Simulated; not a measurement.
The calculation used DFT PBE, scalar-relativistic, plane waves, PAW. Cutoff 420 eV, Γ-centred meshes of about 0.25 Å⁻¹ or finer for metals and 0.3 Å⁻¹ for insulators (2π included), Gaussian smearing. No spin polarisation.

Relaxed structures of Sb2TeO4, with energies over the first row. Coordination counts O atoms around Sb and Te (those within 1.25 times the shortest such distance or 1.15 times the sum of covalent radii, 1.27 where that leaves under three; a plus sign parts nearer from farther groups; the shortest distance is added where it exceeds 1.18 times the sum of covalent radii).

```tsv
#	form	sites	V (Å³/atom)	coordination	ΔE (meV/atom)
1	C2/m	Sb 4i; Te 2a; O 8j	19.1	Sb 4, Te 4	0
2	C2/m	Sb 4i; Te 2a; O 4i, 4i	19.3	Sb 4, Te 4	12
3	P-3m1	Sb 2d; Te 1b; O 3e, 1a	18.9	Sb 3, Te 2	187
4	P-3m1	Sb 2d; Te 1a; O 2c, 2d	22.5	Sb 6, Te 6 from 4.4 Å	242
```

A further structure, relaxed alike:

```
Sb Te O
1.0
     3.32114    1.91746    3.90471
    -3.32114    1.91746    3.90471
     0.00000   -3.83492    3.90471
Sb Te O
2 1 4
Direct
  0.66709 0.66709 0.66709
  0.33291 0.33291 0.33291
  0.00000 0.00000 0.00000
  0.50000 0.50000 0.50000
  0.33467 0.66533 0.00000
  0.00000 0.33467 0.66533
  0.66533 0.00000 0.33467
```

Q: Where does it fall in the ranking, and at what energy?

A: It falls between rows 3 and 4, 201 meV/atom above row 1, with space group R32 (No. 155) and 21.3 Å³/atom. Counting O atoms around Sb and Te, this cell has Sb 1+3, Te 3 and row 1 has Sb 4, Te 4. Sb is surrounded by 1 O at 1.96 Å and 3 O at 2.21 Å; around Te lie 3 O at 2.22 Å; around O on a site of symmetry 32 lie 2 Sb at 1.96 Å; O on a site of symmetry 2 has 2 Sb at 2.21 Å and 1 Te at 2.22 Å.

For metals, differences of a few meV/atom aren't resolved. Weakly bound directions are ill-defined at this level, which has no dispersion term (C2/m at 19.1 Å³/atom, C2/m at 19.3 Å³/atom, P-3m1 at 18.9 Å³/atom, P-3m1 at 22.5 Å³/atom), and this can change margins and order among such cells. Spin–orbit coupling, which can matter for Sb and Te, is left out. Cells relaxed within their symmetry can be saddle points.

Wall time of the runs, where recorded: PBE cell relaxation (5 runs, 7 atoms), 23 s to 2 min each on 1 to 4 threads; PBE phonon run, 11 min on 3 threads. They ran on Arm Neoverse V2. Launch command of the longest: `dft run input.yaml --threads 3 --pin off --max-ram 7680MiB --backend cpu --events-out ev --progress --plain --runs-dir out`. This isn't a like-for-like benchmark. The hosts were shared, so the times are rough. The program was a development build.
